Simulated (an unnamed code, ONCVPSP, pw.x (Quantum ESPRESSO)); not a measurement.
**Equation-of-state test of one ONCV potential (chromium)**

ONCVPSP 4.0.1.1 (patched build) input, shortened (lines: element, Z, core and valence counts, functional; n l f; lmax; l rc ep ncon nbas qcut; lloc lpopt rc5 dvloc0; l nproj debl; icmod fcfact rcfact), PBEsol, scalar-relativistic:

```
  Cr 24.00    5    2  -116133      upf
    1    0    2.00
    2    0    2.00
    2    1    6.00
    3    0    2.00
    3    1    6.00
    3    2    5.00
    4    0    1.00
    2
    0    2.95    0.00    3    8    2.00
    1    3.15    0.18    4    7    2.10
    2    1.70    0.00    4    8    9.40
    4    3    1.55    0.00
    0    2    0.90
    1    3    2.40
    2    2    2.90
    3    2.00    1.00
```

In the p channel the program set the typed energies aside and used 0.050, 2.450, 4.850 Ha.

Crystal test: fcc Cr in pw.x 7.5, no spin, 16³ k-points, Fermi–Dirac smearing 0.01 Ry, cutoffs 90/360 Ry. The reference is all-electron LAPW (unnamed code) with the same functional, mesh and smearing; V0 and B0 come from Birch–Murnaghan fits to the pressures at five volumes. Errors are pseudo minus all-electron; Δ is the rms difference of the E(V) curves that follow from these fits, minima aligned, over ±6 % about the mean V0. Mesh and smearing are coarse, so the numbers serve the comparison and aren't converged zero-temperature values; the lattice is a test structure that the element need not adopt. Spin polarisation and strong correlation are left out, which matters for this element.

```tsv
V (Å³/atom)	P all-electron (GPa)	P pseudo (GPa)
10.944	13.84	17.74
11.232	6.14	10.59
11.520	-0.63	4.22
11.808	-6.59	-1.47
12.096	-11.83	-6.53
```

All-electron: a0 = 3.582 Å (V0 = 11.49 Å³/atom), B0 = 256.5 GPa.

Pseudopotential: mean pressure error (GPa): +4.72; a0 (Å): 3.607; a0 error (%): +0.69; B0 error (%): -12.2; Δ (meV/atom): 12.3. The largest radius (3.15 bohr) exceeds half the bond length (2.40 bohr), so the spheres overlap, which is one possible source of error among others. This is a poor potential for the solid. The generator flags a localised state at positive energy (s at 31 eV). Atomic configuration tests: 1 of 4 tests not solved or not reliable.

Question: At the middle volume, how do free energy and pressure move when the wave cutoff is lowered (ecutrho kept at four times it)?

Answer:

```csv
cutoff (Ry),shift of F (meV/atom),shift of P (GPa)
40,+7684.6,-317.73
54,+1119.6,-93.86
72,+26.7,-4.84
```

Input at the middle volume:

```
&control
  calculation='scf', prefix='x', pseudo_dir='./', outdir='./tmp', tstress=.true., disk_io='low'
/
&system
  ibrav=0, nat=1, ntyp=1, ecutwfc=90, ecutrho=360, nbnd=10,
  occupations='smearing', smearing='fd', degauss=0.01
/
&electrons
  conv_thr=1e-09, mixing_beta=0.4, electron_maxstep=70
/
ATOMIC_SPECIES
Cr 1.0 Cr.UPF
CELL_PARAMETERS angstrom
  0.00000000 1.79256190 1.79256190
  1.79256190 0.00000000 1.79256190
  1.79256190 1.79256190 0.00000000
ATOMIC_POSITIONS crystal
Cr 0.0000 0.0000 0.0000
K_POINTS automatic
16 16 16 0 0 0
```

```bash
pw.x < Cr.scf.in > Cr.scf.out
```

Lines of the output:

```
Message from routine setup:
     using ibrav=0 with symmetry is DISCOURAGED, use correct ibrav instead
     lattice parameter (alat)  =       4.7906  a.u.
     unit-cell volume          =      77.7408 (a.u.)^3
     number of electrons       =         6.00
     number of Kohn-Sham states=           10
     kinetic-energy cutoff     =      90.0000  Ry
     charge density cutoff     =     360.0000  Ry
     scf convergence threshold =      1.0E-09
     Exchange-correlation= PBESOL
     number of k points=   145  Fermi-Dirac smearing, width (Ry)=  0.0100
     iteration #  1     ecut=    90.00 Ry     beta= 0.40
     total energy              =     -20.13085882 Ry
     estimated scf accuracy    <       0.39830421 Ry
     iteration #  2     ecut=    90.00 Ry     beta= 0.40
     total energy              =     -20.19407723 Ry
     estimated scf accuracy    <       0.00218064 Ry
     iteration #  3     ecut=    90.00 Ry     beta= 0.40
     total energy              =     -20.19543910 Ry
     estimated scf accuracy    <       0.00071263 Ry
     iteration #  4     ecut=    90.00 Ry     beta= 0.40
     total energy              =     -20.19557385 Ry
     estimated scf accuracy    <       0.00014625 Ry
     iteration #  5     ecut=    90.00 Ry     beta= 0.40
     total energy              =     -20.19560638 Ry
     estimated scf accuracy    <       0.00000290 Ry
     iteration #  6     ecut=    90.00 Ry     beta= 0.40
     total energy              =     -20.19560737 Ry
     estimated scf accuracy    <       0.00000132 Ry
     iteration #  7     ecut=    90.00 Ry     beta= 0.40
     total energy              =     -20.19560767 Ry
     estimated scf accuracy    <          8.2E-09 Ry
     iteration #  8     ecut=    90.00 Ry     beta= 0.40
     total energy              =     -20.19560768 Ry
     estimated scf accuracy    <          2.4E-09 Ry
     iteration #  9     ecut=    90.00 Ry     beta= 0.40
     the Fermi energy is    13.0598 ev
!    total energy              =     -20.19560768 Ry
     estimated scf accuracy    <          8.9E-10 Ry
     smearing contrib. (-TS)   =      -0.00719129 Ry
     The total energy is F=E-TS. E is the sum of the following terms:
     one-electron contribution =       8.10303822 Ry
     hartree contribution      =       1.76992690 Ry
     xc contribution           =      -5.69866275 Ry
     ewald contribution        =     -24.36271877 Ry
     convergence has been achieved in   9 iterations
          total   stress  (Ry/bohr**3)                   (kbar)     P=       42.17
```

The run at the middle volume (145 k-points, 9 iterations) took about 39 s on one core of a shared host (Neoverse-N1, 64 threads, 124 GiB, load 51).
